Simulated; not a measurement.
The calculation used an electronic-structure code, DFT PBE, scalar-relativistic, plane waves, PAW. Settings: cutoff 420 eV, Γ-centred meshes spaced at most about 0.3 Å⁻¹, and about 0.25 Å⁻¹ or finer for metals (2π included), Gaussian smearing. Collinear spin in cells that started with moments and kept them past the coarse steps, no spin elsewhere.

All energies are static (0 K, no zero-point motion).

Two relaxed structures of InGaN2:

A. (no spin)

```xyz
4
Lattice="3.9997 0.0000 0.0000 0.0000 3.9997 0.0000 0.0000 0.0000 10.1858" Properties=species:S:1:pos:R:3 pbc="T T T"
In    0.0000    0.0000    5.0929
Ga    1.9999    1.9999    5.0929
N     0.0000    0.0000    0.5512
N     0.0000    0.0000    9.6346
```

B. (site moments N 0.8 (×4) μB)

```xyz
8
Lattice="0.0000 4.3213 4.3213 4.3213 0.0000 4.3213 4.3213 4.3213 0.0000" Properties=species:S:1:pos:R:3 pbc="T T T"
In    4.3213    4.3213    4.3213
In    6.4820    6.4820    6.4820
Ga    2.1607    2.1607    2.1607
Ga    0.0000    0.0000    0.0000
N     1.0803    1.0803    1.0803
N     1.0803    3.2410    3.2410
N     3.2410    3.2410    1.0803
N     3.2410    1.0803    3.2410
```

Question: Which would you expect to be lower, and how large is the difference?

Answer: A is lower, by 0.83 eV/atom. A has space group P4/mmm (No. 123), 40.7 Å³/atom and no gap on its mesh; B has space group Fd-3m (No. 227), 20.2 Å³/atom and no gap. Counting N atoms around Ga and In (those within 1.25 times the shortest such distance or 1.15 times the sum of covalent radii, 1.27 where that leaves under three; a plus sign parts nearer from farther groups; the shortest distance is added where it exceeds 1.18 times the sum of covalent radii), A has In 2+2 from 4.5 Å, Ga 8+8 from 5.4 Å and B has In 12 from 3.6 Å, Ga 4. A holds N–N pairs as short as in free N₂ molecules (shortest 1.10 Å); in B the shortest N–N distance is 3.06 Å. Their magnetic states differ too. Even the lower one lies +0.25 eV/atom against the reference forms of the elements (uncorrected), so neither is stable at this level. In A, around In lie 4 Ga at 2.83 Å; Ga is surrounded by 4 In at 2.83 Å; N is surrounded by 1 N at 1.10 Å. In B, In has 12 N at 3.58 Å, 4 Ga at 3.74 Å and 4 In at 3.74 Å; around Ga lie 4 N at 1.87 Å, 4 Ga at 3.74 Å and 4 In at 3.74 Å; around N lie 2 Ga at 1.87 Å, 6 N at 3.06 Å and 6 In at 3.58 Å. Both come from invented guesses. A third cell relaxed alike, in P-4m2, lies 0.36 eV/atom below the lower of the two.

No dispersion correction is applied, so the spacing and binding between layers, chains or molecules are poorly described (P4/mmm), and this can change margins and order among such cells. Another magnetic order may lie lower. Cells relaxed within their symmetry can be saddle points.

Timing: 3 of the runs behind this (PBE cell relaxation; inputs of 4 to 8 atoms) took 2.4 to 3.7 min of wall time each, on one thread of Intel Xeon at 2.5 GHz (Skylake/Cascade Lake). Launch command: `dft run input.yaml --threads 1 --pin off --max-ram 2560MiB --backend cpu --events-out ev --progress --plain --runs-dir out`. The hosts were shared with other jobs. The program was a development build.
